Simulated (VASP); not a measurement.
# Al6Fe (Fm-3m) in VASP: notebook

One crystal, Al6Fe, is run at these levels: PBE; tasks: single point.

Program: VASP 6.6.1. These are calculated values, not measurements. Logs are shortened: lines on timing, memory, paths and dates and some standing lists are left out, and cuts for length are marked.

**1. The cell of the first run**

Symmetry: Fm-3m, No. 225, cubic system. The conventional cell has a = 7.745 Å, b = 7.745 Å, c = 7.745 Å, α = 90.00°, β = 90.00°, γ = 90.00°. Al (site symmetry mmm) has 8 Al at 2.74 Å and 2 Fe at 2.74 Å as nearest neighbours. Fe (site symmetry m-3m) is surrounded by 12 Al at 2.74 Å.

The cell was built by a generator and needn't be a form met in nature.

**2. Single point, PBE, collinear spin, typed start (cell x1)**

Contents of INCAR:

```
SYSTEM = Al6Fe
ALGO = Normal
EDIFF = 1E-7
ENCUT = 520
GGA = PE
ISIF = 2
ISMEAR = 0
ISPIN = 2
LASPH = .TRUE.
LCHARG = .FALSE.
LMAXMIX = 4
LORBIT = 11
LREAL = .FALSE.
LWAVE = .FALSE.
MAGMOM = 0 0 0 0 0 0 2.38
NBANDS = 26
NELM = 150
PREC = Accurate
SIGMA = 0.2
```

Contents of KPOINTS:

```
k-points
0
G
  6 6 6
  0 0 0
```

Contents of POSCAR:

```
Al6Fe
1.0
    0.0000000000      3.8723851131      3.8723851131
    3.8723851131      0.0000000000      3.8723851131
    3.8723851131      3.8723851131      0.0000000000
Al Fe
6 1
Direct
    0.5000000000      0.5000000000      1.0000000000
    0.5000000000      0.0000000000      0.5000000000
    0.0000000000      0.0000000000      0.5000000000
    0.0000000000      0.5000000000      1.0000000000
    0.0000000000      0.5000000000      0.5000000000
    0.5000000000      0.0000000000      1.0000000000
    0.0000000000      0.0000000000      0.0000000000
```

Potentials or basis: VASP PAW PBE potentials, release 64 (Al, Fe).

The run is started by

```sh
cat potpaw_PBE.64/Al/POTCAR potpaw_PBE.64/Fe/POTCAR > POTCAR
mpirun -np 1 vasp_std > vasp.out
```

OUTCAR:

```text
SYSTEM = Al6Fe
   EDIFF = 1E-7
   ENCUT = 520
   GGA = PE
   ISIF = 2
   ISMEAR = 0
   ISPIN = 2
   LASPH = .TRUE.
   LORBIT = 11
   LREAL = .FALSE.
   NELM = 150
   PREC = Accurate

 ion  position               nearest neighbor table
   1  0.500  0.500  0.000-   4 2.74   6 2.74   2 2.74   5 2.74   2 2.74   6 2.74   7 2.74   4 2.74
                             5 2.74   7 2.74
   2  0.500  0.000  0.500-   3 2.74   6 2.74   1 2.74   6 2.74   7 2.74   1 2.74   5 2.74   3 2.74
                             5 2.74   7 2.74
   3  0.000  0.000  0.500-   2 2.74   5 2.74   7 2.74   4 2.74   6 2.74   7 2.74   4 2.74   5 2.74
                             2 2.74   6 2.74
   4  0.000  0.500  0.000-   1 2.74   5 2.74   7 2.74   3 2.74   5 2.74   3 2.74   6 2.74   7 2.74
                             1 2.74   6 2.74
   5  0.000  0.500  0.500-   3 2.74   4 2.74   1 2.74   4 2.74   7 2.74   2 2.74   3 2.74   7 2.74
                             1 2.74   2 2.74
   6  0.500  0.000  0.000-   1 2.74   2 2.74   7 2.74   2 2.74   3 2.74   1 2.74   4 2.74   3 2.74
                             4 2.74   7 2.74
   7  0.000  0.000  0.000-   3 2.74   4 2.74   6 2.74   2 2.74   3 2.74   5 2.74   1 2.74   4 2.74
                             5 2.74   1 2.74   2 2.74   6 2.74

  LATTYP: Found a face centered cubic cell.
 ALAT       =     7.7447702262

  Lattice vectors:

 A1 = (   0.0000000000,   3.8723851131,   3.8723851131)
 A2 = (   3.8723851131,   0.0000000000,   3.8723851131)
 A3 = (   3.8723851131,   3.8723851131,   0.0000000000)

Analysis of symmetry for initial positions (statically):
=====================================================================
 Subroutine PRICEL returns:
 Original cell was already a primitive cell.

 Routine SETGRP: Setting up the symmetry group for a
 face centered cubic supercell.

 Subroutine GETGRP returns: Found 48 space group operations
 (whereof 48 operations were pure point group operations)
 out of a pool of 48 trial point group operations.

The static configuration has the point symmetry O_h .

Analysis of symmetry for dynamics (positions and initial velocities):
=====================================================================
 Subroutine PRICEL returns:
 Original cell was already a primitive cell.

 Routine SETGRP: Setting up the symmetry group for a
 face centered cubic supercell.

 Subroutine GETGRP returns: Found 48 space group operations
 (whereof 48 operations were pure point group operations)
 out of a pool of 48 trial point group operations.

The dynamic configuration has the point symmetry O_h .

Analysis of structural, dynamic, and magnetic symmetry:
=====================================================================
 Subroutine PRICEL returns:
 Original cell was already a primitive cell.

 Routine SETGRP: Setting up the symmetry group for a
 face centered cubic supercell.

 Subroutine GETGRP returns: Found 48 space group operations
 (whereof 48 operations were pure point group operations)
 out of a pool of 48 trial point group operations.

The overall configuration has the point symmetry O_h .

 Subroutine INISYM returns: Found 48 space group operations
 (whereof 48 operations are pure point group operations),
 and found     1 'primitive' translations

----------------------------------------------------------------------------------------

                                     Primitive cell

  volume of cell :     116.1357

  direct lattice vectors                    reciprocal lattice vectors
     0.000000000  3.872385113  3.872385113    -0.129119389  0.129119389  0.129119389
     3.872385113  0.000000000  3.872385113     0.129119389 -0.129119389  0.129119389
     3.872385113  3.872385113  0.000000000     0.129119389  0.129119389 -0.129119389

  length of vectors
     5.476379546  5.476379546  5.476379546     0.223641342  0.223641342  0.223641342

  position of ions in fractional coordinates (direct lattice)
     0.500000000  0.500000000  0.000000000
     0.500000000  0.000000000  0.500000000
     0.000000000  0.000000000  0.500000000
     0.000000000  0.500000000  0.000000000
     0.000000000  0.500000000  0.500000000
     0.500000000  0.000000000  0.000000000
     0.000000000  0.000000000  0.000000000

  ion indices of the primitive-cell ions
   primitive index   ion index
                 1           1
[... 55 lines left out ...]
   dimension x,y,z NGXF=    84 NGYF=   84 NGZF=   84
   ions per type =               6   1
   NGX,Y,Z   is equivalent  to a cutoff of  12.75, 12.75, 12.75 a.u.
   NGXF,Y,Z  is equivalent  to a cutoff of  25.50, 25.50, 25.50 a.u.
 SYSTEM =  Al6Fe
   PREC   = accura    normal or accurate (medium, high low for compatibility)
   ISTART =      0    job   : 0-new  1-cont  2-samecut
   ICHARG =      2    charge: 1-file 2-atom 10-const
   ISPIN  =      2    spin polarized calculation?
   LNONCOLLINEAR =      F non collinear calculations
   LSORBIT =      F    spin-orbit coupling
   LASPH  =      T    aspherical Exc in radial PAW
   ENCUT  =  520.0 eV  38.22 Ry    6.18 a.u.  10.18 10.18 10.18*2*pi/ulx,y,z
   NELM   =    150;   NELMIN=  2; NELMDL= -5     # of ELM steps
   EDIFF  = 0.1E-06   stopping-criterion for ELM
   LREAL  =      F    real-space projection
   EDIFFG = 0.1E-05   stopping-criterion for IOM
   NSW    =      0    number of steps for IOM
   IBRION =     -1    ionic relax: 0-MD 1-quasi-New 2-CG
   NFREE  =      0    steps in history (QN), initial steepest desc. (CG)
   ISIF   =      2    stress and relaxation
   ISYM   =      2    0-nonsym 1-usesym 2-fastsym
   POTIM  = 0.5000    time-step for ionic-motion
   TEBEG  =    0.0;   TEEND  =   0.0 temperature during run
   PSTRESS=    0.0 pullay stress
   NELECT =      26.0000    total number of electrons
   NUPDOWN=      -1.0000    fix difference up-down
   EMIN   =  10.00;   EMAX   =-10.00  energy-range for DOS
   EFERMI =   0.00;   METHOD = LEGACY
   ISMEAR =     0;   SIGMA  =   0.20  broadening in eV -4-tet -1-fermi 0-gaus
   EFERMI_NEDOS =   21; number of points for ismear=-14 and -15
   IALGO  =     38    algorithm
   IMIX   =      4    mixing-type and parameters
     AMIX     =   0.40;   BMIX     =  1.00
     AMIX_MAG =   1.60;   BMIX_MAG =  1.00
  volume/ion in A,a.u.               =      16.59       111.96
  Fermi-wavevector in a.u.,A,eV,Ry     =   0.994056  1.878493 13.444554  0.988147
  Thomas-Fermi vector in A             =   2.125980
   LORBIT       =     11    0 simple, 1 ext, 2 COOP (PROOUT), +10 PAW based schemes
   GGA     = PE    functional components
   LHFCALC =     F    Hartree Fock is set to
   AEXX    =    0.0000 exact exchange contribution
   IVDW    =     0    specifies the selected vdW correction
   LEPSILON=     F    determine dielectric tensor
   LRPA    =     F    only Hartree local field effects (RPA)
 spin polarized calculation
 Gauss-broadening in eV      SIGMA  =   0.20
  energy-cutoff  :      520.00
  volume of cell :      116.14
 maximum number of plane-waves:      3143
 NGX is ok and might be reduce to    42
   NGX = 21   NGY = 21   NGZ = 21

 number of electron      25.9999999 magnetization       2.3778146

 Free energy of the ion-electron system (eV)
  ---------------------------------------------------
  ext. energy  EPLUGINS =         0.00000000
  ---------------------------------------------------
  free energy    TOTEN  =       -30.47075154 eV

  energy without entropy =      -30.37804257  energy(sigma->0) =      -30.42439705

 E-fermi :   7.1531     XC(G=0): -10.2058

 val. band max:        7.1461542864   @ k =  -0.3333   0.3333   0.0000
 cond. band min:       7.1603183625   @ k =  -0.3333   0.3333   0.1667
 fundamental gap:      0.0141640762
 Fermi energy:         7.1531260988

 spin component 1

 k-point     1 :       0.0000    0.0000    0.0000
  band No.  band energies     occupation
      1      -3.6000      1.00000
      2       2.1853      1.00000
      3       2.5677      1.00000
      4       2.5677      1.00000
      5       2.5677      1.00000
      6       3.8802      1.00000
[... 437 lines left out ...]
     24      13.2074      0.00000
     25      13.3560      0.00000
 Fermi energy:         7.1531260988

 spin component 2

 k-point     1 :       0.0000    0.0000    0.0000
  band No.  band energies     occupation
      1      -3.5270      1.00000
      2       2.2829      1.00000
      3       2.8862      1.00000
      4       2.8862      1.00000
      5       2.8862      1.00000
      6       3.8778      1.00000
[... 437 lines left out ...]
     24      13.2835      0.00000
     25      13.5365      0.00000
 [bands above 25 left out]

------------------------ aborting loop because EDIFF is reached ----------------------------------------

  FORCE on cell =-STRESS in cart. coord.  units (eV):
  Direction    XX          YY          ZZ          XY          YZ          ZX
  --------------------------------------------------------------------------------------
  -------------------------------------------------------------------------------------
  Total       -0.1062851     -0.1062851     -0.1062851      0.0000000     -0.0000000      0.0000000
  in kB       -1.4662815     -1.4662815     -1.4662815      0.0000000     -0.0000000      0.0000000
  external PRESSURE =      -1.4662815 kB  Pullay stress =       0.0000000 kB

 VOLUME and BASIS-vectors are now :
 -----------------------------------------------------------------------------
  energy-cutoff  :      520.00
  volume of cell :      116.14
      direct lattice vectors                 reciprocal lattice vectors
     0.000000000  3.872385113  3.872385113    -0.129119389  0.129119389  0.129119389
     3.872385113  0.000000000  3.872385113     0.129119389 -0.129119389  0.129119389
     3.872385113  3.872385113  0.000000000     0.129119389  0.129119389 -0.129119389

 POSITION                                       TOTAL-FORCE (eV/Angst)
 -----------------------------------------------------------------------------------
      1.93619      1.93619      3.87239        -0.000000      0.000000      0.000000
      1.93619      3.87239      1.93619         0.000000      0.000000     -0.000000
      1.93619      1.93619      0.00000        -0.000000      0.000000     -0.000000
      1.93619      0.00000      1.93619         0.000000     -0.000000     -0.000000
      3.87239      1.93619      1.93619         0.000000     -0.000000     -0.000000
      0.00000      1.93619      1.93619        -0.000000     -0.000000      0.000000
      0.00000      0.00000      0.00000        -0.000000     -0.000000     -0.000000
 -----------------------------------------------------------------------------------
    total drift:                                0.000000      0.000000      0.000000

  FREE ENERGIE OF THE ION-ELECTRON SYSTEM (eV)
  ---------------------------------------------------
  free  energy   TOTEN  =       -30.4707515391 eV

  energy  without entropy=      -30.3780425683  energy(sigma->0) =      -30.42439705

 total charge

# of ion       s       p       d       tot
------------------------------------------
    1        0.419   0.376   0.000   0.795
    2        0.419   0.376   0.000   0.795
    3        0.419   0.376   0.000   0.795
    4        0.419   0.376   0.000   0.795
    5        0.419   0.376   0.000   0.795
    6        0.419   0.376   0.000   0.795
    7        0.378   0.369   6.340   7.088
--------------------------------------------------
tot          2.892   2.628   6.340  11.860

 magnetization (x)

# of ion       s       p       d       tot
------------------------------------------
    1        0.010   0.004   0.000   0.014
    2        0.010   0.004   0.000   0.014
    3        0.010   0.004   0.000   0.014
    4        0.010   0.004   0.000   0.014
    5        0.010   0.004   0.000   0.014
    6        0.010   0.004   0.000   0.014
    7        0.035   0.021   2.008   2.064
--------------------------------------------------
tot          0.096   0.044   2.008   2.148
```

It took 2.1 min on 1 thread of AMD EPYC 7R13 (Zen 3), shared host; peak memory 0.31 GiB.

Results:

* Free energy: -30.4708 eV
* Pressure: -0.1 GPa
* Band gap on the k mesh: none (metal or under the smearing width)
* Net moment: 2.38 μB per cell
* Site moments: Al +0.01; Fe +2.06 μB
* Valence electrons inside the program's atomic spheres: Al 0.80; Fe 7.09

**3. Single point, PBE, collinear spin, typed start (species swapped into the Zn6Mo type (Fm-3m, No. 225))**

Contents of INCAR:

```
SYSTEM = Al6Fe
PREC = Accurate
ENCUT = 520
EDIFF = 1E-7
ISMEAR = 0
SIGMA = 0.1
LREAL = .FALSE.
LASPH = .TRUE.
NELM = 150
ALGO = Normal
ISIF = 2
LWAVE = .FALSE.
LCHARG = .FALSE.
ISPIN = 2
MAGMOM = 0 0 0 0 0 0 2.27
LORBIT = 11
LMAXMIX = 4
GGA = PE
NBANDS = 26
```

Contents of KPOINTS:

```
regular mesh
0
G
  8 8 8
  0 0 0
```

Contents of POSCAR:

```
Al6Fe
1.0
    0.0000000000      3.8723851131      3.8723851131
    3.8723851131      0.0000000000      3.8723851131
    3.8723851131      3.8723851131      0.0000000000
Al Fe
6 1
Direct
    0.5000000000      0.5000000000      0.0000000000
    0.5000000000      0.0000000000      0.5000000000
    0.0000000000      0.0000000000      0.5000000000
    0.0000000000      0.5000000000      0.0000000000
    0.0000000000      0.5000000000      0.5000000000
    0.5000000000      0.0000000000      0.0000000000
    0.0000000000      0.0000000000      0.0000000000
```

Potentials or basis: VASP PAW PBE potentials, release 64 (Al, Fe).

The run is started by

```sh
cat potpaw_PBE.64/Al/POTCAR potpaw_PBE.64/Fe/POTCAR > POTCAR
mpirun -np 1 vasp_std > vasp.out
```

Wall time 3.7 min (1 thread of Intel Xeon Platinum 8375C at 2.90GHz (Ice Lake), shared host); peak memory 0.38 GiB.

It converged, with:

| Property | Result |
| --- | --- |
| Free energy | -30.4252 eV |
| Pressure | 0.0 GPa |
| Band gap on the k mesh | none (metal or under the smearing width) |
| Net moment | 2.57 μB per cell |
| Site moments | Al +0.02; Fe +2.13 μB |
| Valence electrons inside the program's atomic spheres | Al 0.80; Fe 7.08 |

Levels at points of the mesh, in eV from the Fermi level:
Spin up:
| k point | band 11 | band 12 | band 13 | band 14 | band 15 | band 16 | band 17 | band 18 |
| --- | --- | --- | --- | --- | --- | --- | --- | --- |
| (0.00, 0.00, 0.00) | -1.74 | -1.74 | -1.74 | -1.20 | -1.20 | -1.20 | -0.66 | 1.00 |
| (0.50, 0.00, 0.00) | -1.89 | -1.44 | -1.44 | 0.48 | 0.48 | 1.37 | 1.44 | 1.85 |
| (0.50, 0.50, 0.00) | -1.76 | 0.44 | 0.44 | 1.19 | 1.19 | 1.31 | 1.49 | 2.38 |
Spin down:
```
           k point  band 9  band 10  band 11  band 12  band 13  band 14
(0.00, 0.00, 0.00)   -1.96    -1.96    -1.56    -1.56    -1.56    -0.29
(0.50, 0.00, 0.00)   -1.65    -1.65    -0.25     0.25     0.25     0.63
(0.50, 0.50, 0.00)   -1.28    -0.24     0.06     1.00     1.00     1.35
```
